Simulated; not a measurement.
Input

```yaml
crystal:
  lattice:
    - [0.0, 2.5198473805, 2.5198473805]
    - [2.5198473805, 0.0, 2.5198473805]
    - [2.5198473805, 2.5198473805, 0.0]
  atoms:
    - { symbol: Na, position: [0.0, 0.0, 0.0] }
hamiltonian:
  xc: pbesol
  pseudopotentials:
    kind: paw
    paw:
      Na: "pseudopotentials/Na.paw"
basis:
  ecutwfc: 420
  fft_grid_basis: typed
kpoints:
  mp_grid: { grid: [12, 12, 12], shift: [0, 0, 0] }
magnetization:
  spin_polarized: false
scf:
  occupations: { method: fermi_dirac, width: 0.1 }
  lower_state_search: "off"
output:
  stress: true
  write_density: true
  write_potential: true
  elf: true
  volumetric_format: npy
```

and its output:

```
Warning: the record states the generating functional pbe (its physics header spells it `PBE`), which answers neither for hamiltonian.xc's functional nor for the pbesol family's — results may be inconsistent (PPs are generated against a specific XC)
Engine: dft, aarch64-unknown-linux-gnu
Pseudopotentials: kind: paw
Pseudopotential: Na, paw, valence charge 9, recommended cutoff 420 eV (normal) 
Functional definition: PBEsol
  exchange = pbesol_x
  correlation = pbesol_c
Crystal: 1 atoms, lattice volume = 32.000 Å³
Basis set: ecut = 420 eV, 609 PW (Γ)
Bands: 9, of which v1, the nominal top of the filled ones, is band 5 counted from 1 (4 counted from 0)
Symmetry: 48 space group operations
Space group: Fm-3m (ITA 225), of the structure as read, at distance tolerance 3.2e-5 Å
k-points: 72 of 1728
Non-local potential: Na, projectors of the file, l = 0: 3, l = 1: 2, l = 2: 1
PAW form: soft (Blöchl's): semilocal exchange-correlation on the pseudo side does not see the compensation charge
PAW frozen core: Na, regenerated for the run's functional, and the local potential with it (the file was generated under x = pbe(κ = 0.804, μ = 0.2195149727645171), c = pbe(β = 0.06672455060314922))
PAW one-centre angular grid: Na, 110 points (default); XC on 64 Gauss nodes
Initial density: superposition of atomic densities (neutral atoms: chi_scale 0, normalization atom), corrected by the library's trained network
Initial wavefunctions: pseudopotential atomic-orbital guess
Functional: x = pbesol(κ = 0.804, μ = 0.12345679012345678), c = pbesol(β = 0.046)
SCF iter   1: F=—  HF=-1475.863373 eV  |F-HF|=—  |Δ(HF+E_count)|=         —  Δρ=1.93e-3  dr2=5.03e-4  ethr=1.77e-3  ⟨swp⟩=5.0  Hψ=4149  notcnv=0
SCF iter   2: F=—  HF=-1475.862796 eV  |F-HF|=—  |Δ(HF+E_count)|=   5.77e-4  Δρ=5.88e-4  dr2=6.25e-5  ethr=5.59e-6  ⟨swp⟩=2.5  Hψ=1564  notcnv=0
SCF iter   3: F=—  HF=-1475.862775 eV  |F-HF|=—  |Δ(HF+E_count)|=   2.16e-5  Δρ=9.20e-5  dr2=2.33e-6  ethr=6.95e-7  ⟨swp⟩=2.1  Hψ=921  notcnv=0
SCF iter   4: F=—  HF=-1475.862776 eV  |F-HF|=—  |Δ(HF+E_count)|=   1.18e-6  Δρ=3.97e-5  dr2=1.67e-7  ethr=2.59e-8  ⟨swp⟩=2.0  Hψ=975  notcnv=0
iter 5 did not close the SCF: its close was put off for the readings that it lacked (scf_convergence_deferred on its scf_iter line)
SCF iter   5: F=-1475.862776 eV  HF=-1475.862776 eV  |F-HF|=2.33e-8  |Δ(HF+E_count)|=   1.52e-7  Δρ=1.16e-5  dr2=1.43e-8  ethr=1.86e-9  ⟨swp⟩=2.0  Hψ=894  notcnv=0
SCF iter   6: F=-1475.862776 eV  HF=-1475.862776 eV  |F-HF|=8.82e-11  |Δ(HF+E_count)|=   1.39e-8  Δρ=6.98e-7  dr2=5.41e-11  ethr=1.58e-10  ⟨swp⟩=4.6  Hψ=2897  notcnv=0
SCF 1 converged in 6 iterations: F = -1475.862776 eV  dr2 = 5.41e-11
SCF converged after 6 iterations
Free energy (F): -1475.862776 eV
Harris-Foulkes:  -1475.862776 eV  (|F-HF|=8.82e-11)
Internal energy: -1475.849151 eV  (E = F + TS)
E sigma→0 (E₀):  -1475.855963 eV
Entropy (-TS):   -0.013625 eV (-13.625 meV/atom)
Fermi energy:    2.363906 eV
--- Per-component energies (eV) ---
  E_band       = -233.398391
  E_kinetic    = 120.517303
  E_local      = -1399.148134  (includes V_loc(G=0)·N_el)
  E_nonlocal   = 115.972177
  E_hartree    = 508.621027
  E_xc         = -37.875123
  E_vxc        = -48.966721  (∫ρ·V_xc dr)
  E_paw        = -253.437963  (= ΣΔE_a)
  E_vpaw       = -39.015231  (= ΣTr[D̂ρ^β])
  E_aug_tail   = -0.000021  (compensation charges beyond the density's cutoff)
  E_ewald      = -530.553111
  E_core_change = 0.054694  (= ΣΔE_core)
  E_smearing   = -0.013625  (= −TS)
  E_closure    = -0.000000  (closes the sum)
  Σ components = -1475.862776   (vs F -1475.862776, Δ=0.00e0)
--- Stress (GPa, compression-positive) ---
        1.275618       0.000000       0.000000
        0.000000       1.275618       0.000000
       -0.000000       0.000000       1.275618
  P = ⅓ Tr σ = 1.2756 GPa (12.756 kbar)
--- Band table (eV; the first three rows and the last of 72) ---
  k-point 0: bands = ["-50.2357", "-22.2954", "-22.2954", "-22.2954", "-1.2063", "14.3840", "14.3840", "14.3840", "15.6097"]
  k-point 1: bands = ["-50.2354", "-22.2995", "-22.2959", "-22.2959", "-1.0784", "12.6901", "14.1839", "14.1839", "15.7888"]
  k-point 2: bands = ["-50.2347", "-22.3105", "-22.2974", "-22.2974", "-0.6967", "10.4979", "13.8304", "13.8304", "15.3047"]
  k-point 71: bands = ["-50.2306", "-22.3342", "-22.3342", "-22.3175", "5.6216", "5.6216", "5.6486", "7.7762", "16.5675"]
```

The PBEsol equation of state behind this needed 0.63 s of wall time on 2 threads of Arm Neoverse V2. The host was shared, and the program was a development build.
